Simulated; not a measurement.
# What a change of settings does to a run on YbO

The cell was built from the rocksalt type and relaxed in the same program, and has space group Fm-3m; it needn't be a known or the stable phase.

First run: DFT, LDA, all-electron LAPW, scalar-relativistic.

Command: `dft run input.yaml --threads 1 --pin off --max-ram 2048MiB --backend cpu --events-out ev --progress --plain --runs-dir out` The run took 36 s on 1 thread of Intel(R) Xeon(R) 6975P-C (Granite Rapids), with other jobs on the host, peak memory 0.71 GiB.

```yaml
crystal:
  lattice:
    - [0.0, 2.409317427, 2.409317427]
    - [2.409317427, 0.0, 2.409317427]
    - [2.409317427, 2.409317427, 0.0]
  atoms:
    - { symbol: Yb, position: [0.0, 0.0, 0.0] }
    - { symbol: O, position: [0.5, 0.5, 0.5] }
kpoints:
  mp_grid: { grid: [15, 15, 15] }
  band_path:
    path:
      - [0.0, 0.0, 0.0]
      - [0.5, 0.0, 0.5]
      - [0.625, 0.25, 0.625]
      - [0.375, 0.375, 0.75]
      - [0.0, 0.0, 0.0]
      - [0.5, 0.5, 0.5]
      - [0.5, 0.25, 0.75]
      - [0.5, 0.0, 0.5]
    npoints: 5
scf:
  occupations: { method: fermi_dirac, width: 0.05 }
hamiltonian:
  xc: lda
  pseudopotentials: { kind: all_electron, lapw: { basis_error: 0.00025 } }
output:
  forces: true
  stress: true
  eigenvalues: true
```

Result: converged; pressure -11.70 GPa; no gap on the k mesh; 16 SCF iterations.

Semilocal functionals without a Hubbard term describe localised f shells poorly; where the shell is localised, the real material differs.

Spin–orbit coupling is left out, though it moves levels of the heavy atoms by tenths of an eV or more.

The input is then changed:

```diff
@@ -5,6 +5,6 @@
     - [2.409317427, 2.409317427, 0.0]
   atoms:
-    - { symbol: Yb, position: [0.0, 0.0, 0.0] }
-    - { symbol: O, position: [0.5, 0.5, 0.5] }
+    - { symbol: Yb, position: [0.0, 0.0, 0.0], spin: 1.0 }
+    - { symbol: O, position: [0.5, 0.5, 0.5], spin: 2.0 }
 kpoints:
   mp_grid: { grid: [15, 15, 15] }
@@ -22,4 +22,5 @@
 scf:
   occupations: { method: fermi_dirac, width: 0.05 }
+  n_extra_bands: 4
 hamiltonian:
   xc: lda
@@ -29,3 +30,5 @@
   stress: true
   eigenvalues: true
+magnetization:
+  spin_polarized: true
```

(1) Predict the outcome of the changed run.

Results:

(1) It converged; pressure -11.70 GPa; moment 0.00 μB; 21 SCF iterations.
